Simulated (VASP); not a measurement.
Crystal: GaF.

```
Ga F
1.0
     0.00000    2.57696    2.57696
     2.57696    0.00000    2.57696
     2.57696    2.57696    0.00000
Ga F
1 1
Direct
  0.25000 0.25000 0.25000
  0.00000 0.00000 0.00000
```

The cell was built by a generator and needn't be a form met in nature.

Program: VASP 6.6.1. Alike in all runs: task band structure; cell as given; smearing fermi-dirac 0.05 eV.

Q: Order these runs on this cell by their pressure, lowest first.
A. level PBE; potentials or basis VASP PAW PBE potentials, release 64 (Ga_d_GW, F_GW); spin off; k mesh 9 × 9 × 9; cutoff (eV) 600; mesh quality not flagged
B. level MS2; potentials or basis VASP PAW PBE potentials, release 64 (Ga_d, F); spin off; k mesh 9 × 9 × 9; cutoff (eV) 520; mesh quality not flagged
C. level HF; potentials or basis VASP PAW PBE potentials, release 64 (Ga_d, F); spin off; k mesh 5 × 5 × 5; cutoff (eV) 520; grid for exact exchange (PRECFOCK) Fast; exchange at q = 0 truncated; mesh quality coarse
D. level LDA; potentials or basis VASP PAW LDA potentials, release 64 (Ga_d, F); spin SOC, no magnetisation; k mesh 7 × 7 × 7; cutoff (eV) 520; mesh quality not flagged
E. level B3LYP; potentials or basis VASP PAW PBE potentials, release 64 (Ga_d, F); spin off; k mesh 5 × 5 × 5; cutoff (eV) 520; grid for exact exchange (PRECFOCK) Fast; exchange at q = 0 truncated; mesh quality coarse

A: D (8.3 GPa), B (11.1 GPa), A (14.0 GPa), E (16.9 GPa), C (22.4 GPa).

Caveats: some runs use coarse meshes; so large a pressure means that the cell lies far from this level's equilibrium, or that cutoff or potentials fall short (some runs); the potentials were made for another functional, which shifts forces and pressure (some runs); the cutoff is under 1.25 times the usual one of these potentials, so pressure, stress and relaxed cells hold a basis-set (Pulay) error (some runs); the PAW data sets were made with another functional, which shifts forces and pressure a little (some runs).

Not every run made on this cell is shown here.

Wall time of the runs with 2 atoms in the input: PBE band structure, 48 s; LDA band structure with spin-orbit coupling, 2.2 min; MS2 band structure, 3.3 min; B3LYP band structure, 23 min; HF band structure, 40 min. They ran on one MPI rank of various AMD EPYC and Intel Xeon processors. Launch command of the longest: `mpirun -np 1 vasp_std > vasp.out`. This isn't a like-for-like benchmark. The hosts were shared, so the times are rough.
